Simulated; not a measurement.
The calculation used an electronic-structure code, DFT PBE, scalar-relativistic, plane waves, PAW. Settings: cutoff 420 eV, Γ-centred meshes spaced at most about 0.3 Å⁻¹, and about 0.25 Å⁻¹ or finer for metals (2π included), Gaussian smearing. No spin polarisation.

Each guess is relaxed in cell and atoms at zero pressure, on a coarse mesh first where it starts far from rest and then on a converged one. The steps can't lower the symmetry of the start, but it can rise. Energies are static (0 K, no zero-point motion).

Two unrelaxed guesses for Zr₃SiW:

A.

Space group Pm-3m (No. 221). a = 4.151 Å, b = 4.151 Å, c = 4.151 Å, α = 90.00°, β = 90.00°, γ = 90.00°
| atom | site | symmetry | x | y | z |
| --- | --- | --- | --- | --- | --- |
| Zr | 3d | 4/mm.m | 0.5000 | 0.0000 | 0.0000 |
| Si | 1b | m-3m | 0.5000 | 0.5000 | 0.5000 |
| W | 1a | m-3m | 0.0000 | 0.0000 | 0.0000 |

B.

Space group Pmmm (No. 47). a = 4.059 Å, b = 4.190 Å, c = 4.411 Å, α = 90.00°, β = 90.00°, γ = 90.00°
| atom | site | symmetry | x | y | z |
| --- | --- | --- | --- | --- | --- |
| Zr | 1g | mmm | 0.0000 | 0.5000 | 0.5000 |
| Zr | 1f | mmm | 0.5000 | 0.5000 | 0.0000 |
| Zr | 1d | mmm | 0.5000 | 0.0000 | 0.5000 |
| Si | 1h | mmm | 0.5000 | 0.5000 | 0.5000 |
| W | 1a | mmm | 0.0000 | 0.0000 | 0.0000 |

Question: Which guess leads to the lower structure, and by how much?

Answer: B ends lower, by 262 meV/atom. A: Pm-3m at 14.3 Å³/atom → Pm-3m (antiperovskite type) at 25.3 Å³/atom; B: Pmmm at 15.0 Å³/atom → Pm-3m (antiperovskite type) at 22.9 Å³/atom. Counting W or Zr atoms around Si (for each partner element, those within 1.25 times its shortest distance or 1.15 times the sum of covalent radii, where it is the nearest in units of that sum or under 1.3; the shortest distance is added where it is long for a bond), the end of A has Si 12 from 3.6 Å and the end of B has Si 6. End of A. Conventional cell: a = 5.022 Å. Around Zr lie 2 W at 2.51 Å, 4 Si at 3.55 Å and 8 Zr at 3.55 Å; Si is surrounded by 12 Zr at 3.55 Å; W is surrounded by 6 Zr at 2.51 Å. End of B. Conventional cell: a = 4.858 Å. Zr has 2 Si at 2.43 Å, 4 W at 3.44 Å and 8 Zr at 3.44 Å; around Si lie 6 Zr at 2.43 Å; W has 12 Zr at 3.44 Å.

Ends held by symmetry can be saddle points. Neither end is the lowest form computed: that has space group I4mm (No. 107) and lies 0.91 eV/atom below the better end. Even the lowest of the cells shown lies +0.69 eV/atom against the elements. These runs have no spin–orbit coupling, which can matter for W.

Some candidate types were left out of the draw beforehand, so a known form may be missing.
